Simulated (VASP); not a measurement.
# AlN in VASP: a series of runs

Runs on AlN. Level: PBE+D3(BJ). Tasks: single point.

Everything below comes from runs of VASP 6.6.1. Logs are shortened: lines on timing, memory, paths and dates and some standing lists are left out, and cuts for length are marked.

## 1. The cell of the first run

The cell holds a slab with vacuum, 4 atoms: a = 3.121 Å, b = 3.121 Å, c = 17.500 Å, α = 90.00°, β = 90.00°, γ = 120.00°.

The cell was built by a generator and needn't be a form met in nature.

## 2. Single point, PBE+D3(BJ) (upper layer slid by (1/6, 2/6) of the cell)

INCAR reads:

```
PREC = Accurate
ENCUT = 520
EDIFF = 1E-6
ISMEAR = 0
SIGMA = 0.05
LREAL = F
LASPH = T
NELM = 60
ALGO = Normal
ISIF = 2
LWAVE = F
LCHARG = F
LDIPOL = T
IDIPOL = 3
DIPOL = 0.5 0.5 0.374
GGA = PE
IVDW = 12
NBANDS = 16
```

KPOINTS reads:

```
regular mesh
0
Gamma
  9 9 1
```

POSCAR reads:

```
AlN
1.0
    3.1214342214      0.0000000000      0.0000000000
   -1.5607171107      2.7032413320      0.0000000000
    0.0000000000      0.0000000000     17.5000000000
Al N
2 2
Direct
    0.3333333333      0.6666666667      0.2571428571
    0.5000000000      1.0000000000      0.4914285714
    0.6666666667      0.3333333333      0.2571428571
    0.1666666667      1.3333333333      0.4914285714
```

Potentials or basis: VASP PAW PBE potentials, release 64 (Al, N).

The run is started by

```sh
$ cat potpaw_PBE.64/Al/POTCAR potpaw_PBE.64/N/POTCAR > POTCAR
$ mpirun -np 1 vasp_std > vasp.out
```

OUTCAR:

```text
PREC = Accurate
   ENCUT = 520
   EDIFF = 1E-6
   ISMEAR = 0
   LREAL = F
   LASPH = T
   NELM = 60
   ISIF = 2
   GGA = PE
   IVDW = 12
 IVDW          = 12

 ion  position               nearest neighbor table
   1  0.333  0.667  0.257-   3 1.80   3 1.80   3 1.80
   2  0.500  0.000  0.491-   4 1.80   4 1.80   4 1.80
   3  0.667  0.333  0.257-   1 1.80   1 1.80   1 1.80
   4  0.167  0.333  0.491-   2 1.80   2 1.80   2 1.80

  LATTYP: Found a hexagonal cell.
 ALAT       =     3.1214342214
 C/A-ratio  =     5.6063971747

  Lattice vectors:

 A1 = (   3.1214342214,   0.0000000000,   0.0000000000)
 A2 = (  -1.5607171107,   2.7032413320,   0.0000000000)
 A3 = (   0.0000000000,   0.0000000000,  17.5000000000)

Analysis of symmetry for initial positions (statically):
=====================================================================
 Subroutine PRICEL returns:
 Original cell was already a primitive cell.

 Routine SETGRP: Setting up the symmetry group for a
 hexagonal supercell.

 Subroutine GETGRP returns: Found  4 space group operations
 (whereof  2 operations were pure point group operations)
 out of a pool of 24 trial point group operations.

The static configuration has the point symmetry C_1h.
 The point group associated with its full space group is C_2h.

Analysis of symmetry for dynamics (positions and initial velocities):
=====================================================================
 Subroutine PRICEL returns:
 Original cell was already a primitive cell.

 Routine SETGRP: Setting up the symmetry group for a
 hexagonal supercell.

 Subroutine GETGRP returns: Found  4 space group operations
 (whereof  2 operations were pure point group operations)
 out of a pool of 24 trial point group operations.

The dynamic configuration has the point symmetry C_1h.
 The point group associated with its full space group is C_2h.

 Subroutine INISYM returns: Found  4 space group operations
 (whereof  2 operations are pure point group operations),
 and found     1 'primitive' translations

----------------------------------------------------------------------------------------

                                     Primitive cell

  volume of cell :     147.6648

  direct lattice vectors                    reciprocal lattice vectors
     3.121434221  0.000000000  0.000000000     0.320365553  0.184963138  0.000000000
    -1.560717111  2.703241332  0.000000000     0.000000000  0.369926276  0.000000000
     0.000000000  0.000000000 17.500000000     0.000000000  0.000000000  0.057142857

  length of vectors
[... 97 lines left out ...]
   NUPDOWN=      -1.0000    fix difference up-down
   EMIN   =  10.00;   EMAX   =-10.00  energy-range for DOS
   EFERMI =   0.00;   METHOD = LEGACY
   ISMEAR =     0;   SIGMA  =   0.05  broadening in eV -4-tet -1-fermi 0-gaus
   EFERMI_NEDOS =   21; number of points for ismear=-14 and -15
   IALGO  =     38    algorithm
   IMIX   =      4    mixing-type and parameters
     AMIX     =   0.40;   BMIX     =  1.00
     AMIX_MAG =   1.60;   BMIX_MAG =  1.00
  volume/ion in A,a.u.               =      36.92       249.12
  Fermi-wavevector in a.u.,A,eV,Ry     =   0.780469  1.474873  8.287748  0.609132
  Thomas-Fermi vector in A             =   1.883787
   LORBIT       =      0    0 simple, 1 ext, 2 COOP (PROOUT), +10 PAW based schemes
   GGA     = PE    functional components
   LHFCALC =     F    Hartree Fock is set to
   AEXX    =    0.0000 exact exchange contribution
   IVDW    =    12    specifies the selected vdW correction
   LEPSILON=     F    determine dielectric tensor
   LRPA    =     F    only Hartree local field effects (RPA)
 non-spin polarized calculation
 Gauss-broadening in eV      SIGMA  =   0.05
  energy-cutoff  :      520.00
  volume of cell :      147.66
 maximum number of plane-waves:      4006
   NGX = 11   NGY = 11   NGZ = 65

 dipolmoment           0.000000      0.000000      0.000132 electrons x Angstroem

 number of electron      15.9999998 magnetization

 dipolmoment           0.000000      0.000000     -0.000002 electrons x Angstroem

 Free energy of the ion-electron system (eV)
  ---------------------------------------------------
  ext. energy  EPLUGINS =         0.00000000
  ---------------------------------------------------
  free energy    TOTEN  =       -27.75763151 eV

  energy without entropy =      -27.75763151  energy(sigma->0) =      -27.75763151

 E-fermi :  -1.8269     XC(G=0):  -4.3088

 val. band max:       -2.0683386972   @ k =   0.3333   0.3333   0.0000
 cond. band min:       0.4306738164   @ k =   0.0000   0.0000   0.0000
 fundamental gap:      2.4990125136
 Fermi energy:        -1.8269030974

 k-point     1 :       0.0000    0.0000    0.0000
  band No.  band energies     occupation
      1     -15.8216      2.00000
      2     -15.7765      2.00000
      3      -4.7228      2.00000
      4      -4.0346      2.00000
      5      -2.8154      2.00000
      6      -2.8145      2.00000
[... 433 lines left out ...]
      3      -6.3978      2.00000
      4      -6.3769      2.00000
      5      -4.8948      2.00000
      6      -4.8477      2.00000
[... 8 lines left out ...]
     15       6.9725      0.00000
     16       7.8262      0.00000

 [... further k-points ...]

------------------------ aborting loop because EDIFF is reached ----------------------------------------

 vacuum level on the upper side and lower side of the slab       (xc-potential included)        -0.147        -0.149

 Edisp (eV)   -0.48514

 E8    (eV) :    -0.1936

  FORCE on cell =-STRESS in cart. coord.  units (eV):
  Direction    XX          YY          ZZ          XY          YZ          ZX
  --------------------------------------------------------------------------------------
  -------------------------------------------------------------------------------------
  Total      -0.05188    -0.17148    -0.47427     0.00000     0.13897     0.00000
  in kB      -0.56293    -1.86063    -5.14587     0.00000     1.50780     0.00000
  external pressure =       -2.52 kB  Pullay stress =        0.00 kB

 VOLUME and BASIS-vectors are now :
 -----------------------------------------------------------------------------
  energy-cutoff  :      520.00
  volume of cell :      147.66
      direct lattice vectors                 reciprocal lattice vectors
     3.121434221  0.000000000  0.000000000     0.320365553  0.184963138  0.000000000
    -1.560717111  2.703241332  0.000000000     0.000000000  0.369926276  0.000000000
     0.000000000  0.000000000 17.500000000     0.000000000  0.000000000  0.057142857

 POSITION                                       TOTAL-FORCE (eV/Angst)
 -----------------------------------------------------------------------------------
     -0.00000      1.80216      4.50000         0.000000     -0.020243      0.112483
      1.56072      0.00000      8.60000         0.000000      0.020243     -0.112483
      1.56072      0.90108      4.50000         0.000000     -0.013675     -0.004601
      0.00000      0.90108      8.60000        -0.000000      0.013675      0.004601
 -----------------------------------------------------------------------------------
    total drift:                               -0.000000      0.000000     -0.000056

  FREE ENERGIE OF THE ION-ELECTRON SYSTEM (eV)
  ---------------------------------------------------
  free  energy   TOTEN  =       -28.2427754681 eV

  energy  without entropy=      -28.2427754681  energy(sigma->0) =      -28.24277547

 vacuum level on the upper side and lower side of the slab         3.099         3.098
```

Wall time 1.7 min (1 thread of AMD EPYC 7R13 (Zen 3), shared host); peak memory 0.25 GiB.

What came out:

```yaml
Free_energy: -28.2428 eV
Largest_force: 0.114 eV/Å
Band_gap_on_the_k_mesh: 2.50 eV, indirect (least direct gap 3.24 eV)
Dispersion_energy_per_atom: -0.121 eV
```

Forces in eV/Å, atoms in the order of the input:
```
Al   0.000 -0.020  0.112
Al   0.000  0.020 -0.112
N    0.000 -0.014 -0.005
N    0.000  0.014  0.005
```

## 3. Single point, PBE+D3(BJ) (upper layer slid by (0/6, 1/6) of the cell)

INCAR reads:

```
SYSTEM = AlN
  ALGO = Normal
  DIPOL = 0.5 0.5 0.374
  EDIFF = 1E-7
  ENCUT = 520
  GGA = PE
  IDIPOL = 3
  ISIF = 2
  ISMEAR = 0
  IVDW = 12
  LASPH = .True.
  LCHARG = .False.
  LDIPOL = .True.
  LREAL = .False.
  LWAVE = .False.
  NBANDS = 16
  NELM = 60
  PREC = Accurate
  SIGMA = 0.05
```

KPOINTS reads:

```
k-points
0
Gamma
  9 9 1
  0 0 0
```

POSCAR reads:

```
AlN
1.0
    3.1214342214      0.0000000000      0.0000000000
   -1.5607171107      2.7032413320      0.0000000000
    0.0000000000      0.0000000000     17.5000000000
Al N
2 2
Direct
    0.3333333333      0.6666666667      0.2571428571
    0.3333333333      0.8333333333      0.4914285714
    0.6666666667      0.3333333333      0.2571428571
    0.0000000000      1.1666666667      0.4914285714
```

Potentials or basis: VASP PAW PBE potentials, release 64 (Al, N).

The run is started by

```sh
$ cat potpaw_PBE.64/Al/POTCAR potpaw_PBE.64/N/POTCAR > POTCAR
$ mpirun -np 1 vasp_std > vasp.out
```

It took 3.1 min on 1 thread of AMD EPYC 7R13 (Zen 3), shared host; peak memory 0.27 GiB.

It converged, with:

```
Free energy                : -28.2301 eV
Largest force              : 0.088 eV/Å
Band gap on the k mesh     : 2.48 eV, indirect (least direct gap 3.23 eV)
Dispersion energy per atom : -0.121 eV
```

Forces on the atoms (eV/Å):
```
Al   0.006 -0.014  0.087
Al  -0.006  0.014 -0.087
N   -0.008 -0.002 -0.008
N    0.008  0.002  0.008
```

Levels at points of the mesh, in eV from the valence-band top:
| k point | band 4 | band 5 | band 6 | band 7 | band 8 | band 9 | band 10 | band 11 | band 12 | band 13 |
| --- | --- | --- | --- | --- | --- | --- | --- | --- | --- | --- |
| (0.00, 0.00, 0.00) | -1.97 | -0.75 | -0.75 | -0.75 | -0.74 | 2.48 | 3.71 | 4.96 | 5.88 | 6.26 |

## 4. Single point, PBE+D3(BJ) (upper layer slid by (0/6, 0/6) of the cell)

INCAR reads:

```
SYSTEM = AlN
PREC = Accurate
ENCUT = 520
EDIFF = 1E-7
ISMEAR = 0
SIGMA = 0.05
LREAL = .False.
LASPH = .True.
NELM = 100
ALGO = Normal
ISIF = 2
LWAVE = .False.
LCHARG = .False.
LDIPOL = .True.
IDIPOL = 3
DIPOL = 0.5 0.5 0.374
GGA = PE
IVDW = 12
NBANDS = 16
```

KPOINTS reads:

```
Automatic mesh
0
Gamma
  9 9 1
  0 0 0
```

POSCAR reads:

```
AlN
1.0
    3.1214342214      0.0000000000      0.0000000000
   -1.5607171107      2.7032413320      0.0000000000
    0.0000000000      0.0000000000     17.5000000000
Al N
2 2
Direct
    0.3333333333      0.6666666667      0.2571428571
    0.3333333333      0.6666666667      0.4914285714
    0.6666666667      0.3333333333      0.2571428571
    0.0000000000      1.0000000000      0.4914285714
```

Potentials or basis: VASP PAW PBE potentials, release 64 (Al, N).

The run is started by

```sh
$ cat potpaw_PBE.64/Al/POTCAR potpaw_PBE.64/N/POTCAR > POTCAR
$ mpirun -np 1 vasp_std > vasp.out
```

OUTCAR:

```text
SYSTEM = AlN
   PREC = Accurate
   ENCUT = 520
   EDIFF = 1E-7
   ISMEAR = 0
   LREAL = .False.
   LASPH = .True.
   NELM = 100
   ISIF = 2
   GGA = PE
   IVDW = 12
 IVDW          = 12

 ion  position               nearest neighbor table
   1  0.333  0.667  0.257-   3 1.80   3 1.80   3 1.80
   2  0.333  0.667  0.491-   4 1.80   4 1.80   4 1.80
   3  0.667  0.333  0.257-   1 1.80   1 1.80   1 1.80
   4  0.000  0.000  0.491-   2 1.80   2 1.80   2 1.80

  LATTYP: Found a hexagonal cell.
 ALAT       =     3.1214342214
 C/A-ratio  =     5.6063971747

  Lattice vectors:

 A1 = (   3.1214342214,   0.0000000000,   0.0000000000)
 A2 = (  -1.5607171107,   2.7032413320,   0.0000000000)
 A3 = (   0.0000000000,   0.0000000000,  17.5000000000)

Analysis of symmetry for initial positions (statically):
=====================================================================
 Subroutine PRICEL returns:
 Original cell was already a primitive cell.

 Routine SETGRP: Setting up the symmetry group for a
 hexagonal supercell.

[... 169 lines left out ...]
 fundamental gap:      2.5196970325
 Fermi energy:        -1.8212935323

 k-point     1 :       0.0000    0.0000    0.0000
  band No.  band energies     occupation
      1     -15.8224      2.00000
      2     -15.7777      2.00000
      3      -4.7234      2.00000
      4      -4.0371      2.00000
      5      -2.8147      2.00000
      6      -2.8147      2.00000
[... 205 lines left out ...]
      3      -5.9869      2.00000
      4      -5.8952      2.00000
      5      -5.7133      2.00000
      6      -5.7133      2.00000
[... 8 lines left out ...]
     15       7.0380      0.00000
     16       7.2098      0.00000

------------------------ aborting loop because EDIFF is reached ----------------------------------------

 vacuum level on the upper side and lower side of the slab       (xc-potential included)        -0.087        -0.086

 Edisp (eV)   -0.48505

 E8    (eV) :    -0.1935

  FORCE on cell =-STRESS in cart. coord.  units (eV):
  Direction    XX          YY          ZZ          XY          YZ          ZX
  --------------------------------------------------------------------------------------
  -------------------------------------------------------------------------------------
  Total      -0.16100    -0.16100    -0.32268    -0.00000     0.00000     0.00000
  in kB      -1.74683    -1.74683    -3.50114    -0.00000     0.00000     0.00000
  external pressure =       -2.33 kB  Pullay stress =        0.00 kB

 VOLUME and BASIS-vectors are now :
 -----------------------------------------------------------------------------
  energy-cutoff  :      520.00
  volume of cell :      147.66
      direct lattice vectors                 reciprocal lattice vectors
     3.121434221  0.000000000  0.000000000     0.320365553  0.184963138  0.000000000
    -1.560717111  2.703241332  0.000000000     0.000000000  0.369926276  0.000000000
     0.000000000  0.000000000 17.500000000     0.000000000  0.000000000  0.057142857

 POSITION                                       TOTAL-FORCE (eV/Angst)
 -----------------------------------------------------------------------------------
     -0.00000      1.80216      4.50000        -0.000000      0.000000      0.079492
     -0.00000      1.80216      8.60000         0.000000      0.000000     -0.079492
      1.56072      0.90108      4.50000        -0.000000      0.000000     -0.008480
      0.00000      0.00000      8.60000        -0.000000      0.000000      0.008480
 -----------------------------------------------------------------------------------
    total drift:                               -0.000000      0.000000     -0.000017

  FREE ENERGIE OF THE ION-ELECTRON SYSTEM (eV)
  ---------------------------------------------------
  free  energy   TOTEN  =       -28.2264851020 eV

  energy  without entropy=      -28.2264851020  energy(sigma->0) =      -28.22648510

 vacuum level on the upper side and lower side of the slab         3.148         3.150
```

It took 61 s on 1 thread of AMD EPYC 7R13 (Zen 3), shared host; peak memory 0.24 GiB.

Results:

- Free energy: -28.2265 eV
- Largest force: 0.079 eV/Å
- Band gap on the k mesh: 2.52 eV, indirect (least direct gap 3.22 eV)
- Dispersion energy per atom: -0.121 eV

Forces on the atoms (eV/Å):
```
Al   0.000  0.000  0.079
Al   0.000  0.000 -0.079
N    0.000  0.000 -0.008
N    0.000  0.000  0.008
```

## 5. Single point, PBE+D3(BJ) (upper layer slid by (2/6, 1/6) of the cell)

INCAR reads:

```
PREC = Accurate ; ENCUT = 520
EDIFF = 1E-6 ; ISMEAR = 0
SIGMA = 0.05 ; LREAL = F
LASPH = T ; NELM = 80
ALGO = Normal ; ISIF = 2
LWAVE = F ; LCHARG = F
LDIPOL = T ; IDIPOL = 3
DIPOL = 0.5 0.5 0.374 ; GGA = PE
IVDW = 12 ; NBANDS = 16
```

KPOINTS reads:

```
regular mesh
0
Gamma
  9 9 1
```

POSCAR reads:

```
AlN
1.0
    3.1214342214      0.0000000000      0.0000000000
   -1.5607171107      2.7032413320      0.0000000000
    0.0000000000      0.0000000000     17.5000000000
Al N
2 2
Direct
    0.3333333333      0.6666666667      0.2571428571
    0.6666666667      0.8333333333      0.4914285714
    0.6666666667      0.3333333333      0.2571428571
    0.3333333333      1.1666666667      0.4914285714
```

The run is started by

```sh
$ cat potpaw_PBE.64/Al/POTCAR potpaw_PBE.64/N/POTCAR > POTCAR
$ mpirun -np 1 vasp_std > vasp.out
```

Run time: 1.8 min. Hardware: 1 thread of AMD EPYC 7R13 (Zen 3), shared host; peak memory 0.25 GiB.

Results (log left out):

```
Free energy                : -28.2284 eV
Largest force              : 0.086 eV/Å
Band gap on the k mesh     : 2.44 eV, indirect (least direct gap 3.23 eV)
Dispersion energy per atom : -0.121 eV
```

Forces on the atoms (eV/Å):
```
Al  -0.012 -0.007  0.085
Al   0.012  0.007 -0.085
N    0.016  0.009 -0.012
N   -0.016 -0.009  0.012
```

Levels at points of the mesh, in eV from the valence-band top:
| k point | band 6 | band 7 | band 8 | band 9 | band 10 | band 11 |
| --- | --- | --- | --- | --- | --- | --- |
| (0.00, 0.00, 0.00) | -0.79 | -0.79 | -0.79 | 2.44 | 3.67 | 4.91 |

## 6. Summary

```csv
cell,gap on the mesh (eV),largest force (eV/Å)
"upper layer slid by (1/6, 2/6) of the cell",2.50,0.11
"upper layer slid by (0/6, 1/6) of the cell",2.48,0.09
"upper layer slid by (0/6, 0/6) of the cell",2.52,0.08
"upper layer slid by (2/6, 1/6) of the cell",2.44,0.09
```

Alike in all rows: task single point; level PBE+D3(BJ); potentials or basis VASP PAW PBE potentials, release 64 (Al, N); no spin polarisation; k mesh 9 × 9 × 1; cutoff (eV) 520; smearing gaussian 0.05 eV.

Total energies depend on the potentials used, so only differences within one code and one set of settings carry meaning.
